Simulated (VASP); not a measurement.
Input of a VASP 6.6.1 run:

The input INCAR:

```
PREC     = Accurate       # precision mode
ENCUT    = 520            # plane-wave cutoff, eV
EDIFF    = 1E-7           # SCF threshold, eV
ISMEAR   = 0              # smearing method
SIGMA    = 0.1            # smearing width, eV
LREAL    = F              # projectors in reciprocal space
LASPH    = T              # aspherical terms in the spheres
NELM     = 80             # most SCF steps
ALGO     = Fast           # electronic algorithm
ISIF     = 2              # what is computed and relaxed
LWAVE    = F              # write WAVECAR
LCHARG   = F              # write CHGCAR
LDIPOL   = T            
IDIPOL   = 3            
DIPOL    = 0.5 0.5 0.500
GGA      = PE             # functional
IVDW     = 12             # dispersion correction
NBANDS   = 18             # bands
```

KPOINTS

```
regular mesh
0
Gamma
  15 15 1
```

Contents of POSCAR:

```
TaS2
1.0
    3.3438573964      0.0000000000      0.0000000000
   -1.6719286982      2.8958654519      0.0000000000
    0.0000000000      0.0000000000     32.0000000000
Ta S
1 2
Direct
    0.0000000000      0.0000000000      0.5000000000
    0.3333333333      0.6666666667      0.5481962682
    0.6666666667      0.3333333333      0.4518037318
```

Potentials or basis: VASP PAW PBE potentials, release 64 (Ta_pv, S).

Launch:

```console
$ cat potpaw_PBE.64/Ta_pv/POTCAR potpaw_PBE.64/S/POTCAR > POTCAR
$ mpirun -np 1 vasp_std > vasp.out
```

**Question.** Estimate the largest force.

**Answer.** 0.005 eV/Å.

**Question.** What does it give for the dispersion energy per atom?

**Answer.** -0.285 eV.

Forces on the atoms (eV/Å):
```
Ta   0.000  0.000  0.000
S    0.000  0.000  0.005
S    0.000  0.000 -0.005
```

Spin-orbit coupling is left out, which matters for the levels of Ta.

Timing: the PBE+D3(BJ) single point behind this (3 atoms in its input) took 3.3 min of wall time on one MPI rank of Intel Xeon 6975P-C (Granite Rapids). The host was shared with other jobs.
